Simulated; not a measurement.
The cell below belongs to a search over invented structures; it isn't taken from experiment.

Input and command of a plane-wave DFT calculation:

```yaml
crystal:
  lattice:
    - [1.7575752151, 1.0147365236, 8.8636253293]
    - [-1.7575752151, 1.0147365236, 8.8636253293]
    - [0.0, -2.0294730471, 8.8636253293]
  atoms:
    - { symbol: Zn, position: [0.220096085, 0.220096085, 0.220096085] }
    - { symbol: In, position: [0.7862682678, 0.7862682678, 0.7862682678] }
    - { symbol: In, position: [0.998687483, 0.998687483, 0.998687483] }
    - { symbol: O, position: [0.8698337461, 0.8698337461, 0.8698337461] }
    - { symbol: O, position: [0.295432181, 0.295432181, 0.295432181] }
    - { symbol: O, position: [0.1246578271, 0.1246578271, 0.1246578271] }
    - { symbol: O, position: [0.70502441, 0.70502441, 0.70502441] }
basis:
  ecutwfc: 420
kpoints:
  mp_grid: { grid: [12, 12, 12] }
hamiltonian:
  xc: pbe
scf:
  occupations: { method: gaussian, width: 0.02 }
output:
  forces: true
  stress: true
  eigenvalues: true
relax:
  adjacent_minimum: "off"
  f_tol: 0.01
  max_steps: 80
  cell: { stress_tol: 0.05 }
```

```bash
dft run input.yaml --threads 1 --pin off --max-ram 2560MiB --backend cpu --events-out ev --progress --plain --runs-dir out
```

Processor: Intel(R) Xeon(R) Platinum 8375C CPU @ 2.90GHz (Ice Lake), 1 thread, on a host shared with other jobs.

Q: Estimate time, memory and problem size.

A: About 6.9 min, peak memory 0.81 GiB. It solves 38 bands at 189 k points (after reduction by symmetry) with about 1835 plane waves (on the last cell), in 43 SCF iterations over 7 ionic steps.
